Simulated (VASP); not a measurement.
Crystal: CoS.

```xyz
2
Lattice="3.4555 0.0000 0.0000 -1.7278 2.9926 0.0000 0.0000 0.0000 3.3724" Properties=species:S:1:pos:R:3 pbc="T T T"
Co    0.0000    0.0000    0.0000
S     1.7278    0.9975    1.6862
```

Measurements of this composition are mostly on another form, of space group No. 194.

* Program: VASP 6.6.1
* Task: relaxation of cell and atoms
* Functional: LDA
* Potentials or basis: VASP PAW LDA potentials, release 64 (Co, S)
* Cutoff: 600 eV
* k mesh: 7 × 7 × 6
* Occupations: fermi-dirac, width 0.05 eV
* Spin: collinear spin, ferromagnetic start
* Starting moments: [2.0, 0.0] μB

At the start: pressure -24.9 GPa; volume 17.44 Å³/atom.

Question: How do energy, volume and symmetry change on relaxing?

Answer: Over 8 steps the energy falls by 714.2 meV/atom and the volume is 11.85 Å³/atom (-32.0 %); space group P-6m2 (No. 187, to 0.05 Å); moment 0.35 μB per cell.

The path:
| step | energy change (eV) | largest force (eV/Å) | pressure (GPa) | volume (Å³) |
| --- | --- | --- | --- | --- |
| 1 | 0.0000 | 0.0000 | -24.89 | 34.87 |
| 2 | -1.3713 | 0.0000 | 7.50 | 22.88 |
| 3 | -1.4280 | 0.0000 | -0.37 | 23.73 |
| 4 | -1.4277 | 0.0000 | 1.03 | 23.53 |
| 5 | -1.4281 | 0.0000 | -0.71 | 23.79 |
| 6 | -1.4283 | 0.0000 | -0.09 | 23.70 |
| 7 | -1.4284 | 0.0000 | -0.07 | 23.70 |
| 8 | -1.4284 | 0.0000 | -0.04 | 23.71 |

Final structure:
```
Co S
1.0
     3.10381    0.00000    0.00000
    -1.55191    2.68798    0.00000
     0.00000    0.00000    2.84165
Co S
1 1
Direct
  0.00000 0.00000 0.00000
  0.66667 0.33333 0.50000
```

Caveat: the volume moved by over 15 % at a fixed basis, so the end points are rough.

Timing: the LDA cell relaxation behind this (2 atoms in its input) took 1.8 min of wall time on one MPI rank of AMD EPYC 9R45 (Zen 5). Launch command: `mpirun -np 1 vasp_std > vasp.out`. The host was shared, so the time is rough.
